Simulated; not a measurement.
Level of theory: DFT PBE, scalar-relativistic, plane waves, PAW. Settings: cutoff 420 eV, Γ-centred meshes spaced at most about 0.3 Å⁻¹, and about 0.25 Å⁻¹ or finer for metals (2π included), Gaussian smearing. No spin polarisation.

These are static total energies at zero pressure.

Compare these two cells of ZnSi₃N, each relaxed at this level.

A.

Space group P4mm (No. 99). a = 3.929 Å, b = 3.929 Å, c = 5.677 Å, α = 90.00°, β = 90.00°, γ = 90.00°
```tsv
atom	site	symmetry	x	y	z
Zn	1a	4mm	0.0000	0.0000	0.0977
Si	1a	4mm	0.0000	0.0000	0.5192
Si	2c	2mm.	0.5000	0.0000	0.7699
N	1b	4mm	0.5000	0.5000	0.7874
```

B.

Space group R32:H (No. 155). a = 6.195 Å, b = 6.195 Å, c = 7.425 Å, α = 90.00°, β = 90.00°, γ = 120.00°
```csv
atom,site,symmetry,x,y,z
Zn,3b,32,0.0000,0.0000,0.5000
Si,9d,.2,0.6667,0.0497,0.3333
N,3a,32,0.0000,0.0000,0.0000
```

Problem. Which would you expect to be lower, and how large is the difference?

Solution. B is lower, by 247 meV/atom. A has space group P4mm (No. 99), 17.5 Å³/atom and no gap on its mesh; B has space group R32 (No. 155), 16.5 Å³/atom and no gap. Counting Si or Zn atoms around N (for each partner element, those within 1.25 times its shortest distance or 1.15 times the sum of covalent radii, where it is the nearest in units of that sum or under 1.3), A has N 4 and B has N 3. A holds Si–Si nets (shortest 2.43 Å); B holds Si–Si chains (shortest 2.53 Å). The denser one is the lower, and pressure would at first widen the difference. Even the lower one lies +0.26 eV/atom against the reference forms of the elements (uncorrected), so neither is stable at this level. Both come from invented guesses. The lowest form computed isn't among them: it has space group R3m (No. 160), 14.5 Å³/atom and lies 57 meV/atom below the best shown.

Cells relaxed within their symmetry can be saddle points. Some structure types and database cells were kept out of the candidates from the start, so a known form may be missing.

The preference for B probably originates at nitrogen. Its three silicon neighbours lie in a plane around it at a normal Si–N bond length, the motif familiar from silicon nitride, where the nitrogen lone pair can delocalise towards silicon. In A, nitrogen sits in a nearly flat square of four silicon atoms, with clearly stretched bonds. The Si–Si contacts point the other way, being shorter in A, so strong polar Si–N bonding appears to outweigh them.

The positive energy against the elements fits the chemistry of zinc, whose filled d shell leaves it little to gain from bonding to silicon. Separation into silicon nitride, silicon and zinc should be more favourable still, since the nitride is strongly bound.

The missing gap says little about the bonding in either cell: each primitive cell holds one formula unit with an odd number of electrons, so a band must stay partly filled when spins are paired. Whether a larger cell could open a gap through a pairing distortion isn't shown.
